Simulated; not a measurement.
Formation energy of CsCl-type BaZn

Computed with an electronic-structure code (plane waves, PAW, 420 eV cutoff): PBE, scalar-relativistic, no spin polarisation, Γ-centred 8×8×8 mesh, 0.05 eV Gaussian smearing; PAW files: the program's generated set soft_2.

The start was a prototype's sites filled with these elements, not a measured cell.

Symmetry: Pm-3m, No. 221, cubic system. Conventional cell: a = 4.099 Å, b = 4.099 Å, c = 4.099 Å, α = 90.00°, β = 90.00°, γ = 90.00°. Ba (site symmetry m-3m) is surrounded by 8 Zn at 3.55 Å. Zn (site symmetry m-3m) is surrounded by 8 Ba at 3.55 Å. (Neighbours are counted to 15 % beyond the shortest distance.)

The elements were computed in their standard states with the same datasets, cutoff and functional. Total energies depend on the potentials used, so only differences within one code and one set of settings carry meaning.

Energy of the relaxed cell (2 atoms, smearing extrapolated to zero): -9268.917 eV. Elements, in eV/atom: Ba -5949.540, Zn -3319.033.

Q: What is the formation energy?

A: [-9268.917 − (1 × -5949.540 + 1 × -3319.033)] / 2 = -0.17 eV/atom, or -17 kJ per mole of atoms.

The value is for 0 K, without zero-point energy. A negative value shows stability against the elements alone, not against other compounds or structures.

For elements this heavy, spin–orbit coupling would shift levels and gaps; it isn't included here.

The PBE single point behind this (2 atoms in its input) took 10 s on 2 threads of Arm Neoverse V1, with a peak memory of 0.37 GiB. Launch command: `dft run input.yaml --threads 2 --pin off --max-ram 2662MiB --backend cpu --events-out ev --progress --plain --runs-dir out`. The host was shared, and the program was a development build.
